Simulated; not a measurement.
The elements of this relaxed trial crystal are hidden behind letters.

```
lattice vectors (Å)
   1.5473    0.8933    9.7783
  -1.5473    0.8933    9.7783
   0.0000   -1.7867    9.7783
fractional positions
X 0.1222 0.1222 0.1222
X 0.6261 0.6261 0.6261
X 0.8778 0.8778 0.8778
X 0.3739 0.3739 0.3739
Z 0.7532 0.7532 0.7532
Z 0.0000 0.0000 0.0000
Z 0.2468 0.2468 0.2468
```

These are results of an electronic-structure code, DFT PBE, scalar-relativistic, plane waves, PAW, not measurements. Cutoff 420 eV, Γ-centred 12×12×12 mesh (7-atom cell), Gaussian smearing of 0.10 eV, no spin polarisation.

```
Space group                                 : R-3m (No. 166)
Conventional cell                           : a = 3.095 Å, c = 29.335 Å
Volume per atom                             : 11.59 Å³
Density                                     : 4.66 g/cm³
Energy over the elements                    : −0.76 eV/atom
Gap on the 12×12×12 mesh of the 7-atom cell : 0 eV (a metal)
```

Energies are uncorrected and count from the elements' standard states at the same level.

Question: X is a d-block element of period 4 and Z is a p-block element of period 2. Which elements are they?

Answer: X = Ti, Z = C, so the formula is Ti4C3. Density times volume gives a mean mass of 4.66 × 11.59/1.6605 = 32.5 u per atom, and this set has 32.5 u. Ti on its first site has 3 C at 2.07 Å; Ti on its second site is surrounded by 6 C at 2.15–2.24 Å; C on a site of symmetry 3m has 3 Ti at 2.07 Å and 3 Ti at 2.24 Å; 1 more site not described. Other sets within the hints have nearly the same mass, so mass alone doesn't settle it; this one was computed.

A later test with randomly moved atoms came back to the same energy, though modes that don't fit the test's cell weren't probed.

Wall times with 7 atoms in the input, where recorded: PBE single point, 9.4 s; PBE cell relaxation (2 runs), 17 to 56 s each. They ran on one thread of AMD EPYC 9R45 (Zen 5). Launch command: `dft run input.yaml --threads 1 --pin off --max-ram 2560MiB --backend cpu --events-out ev --progress --plain --runs-dir out`. The times give a sense of scale, and aren't a controlled comparison. The hosts were shared, and the program was a development build.
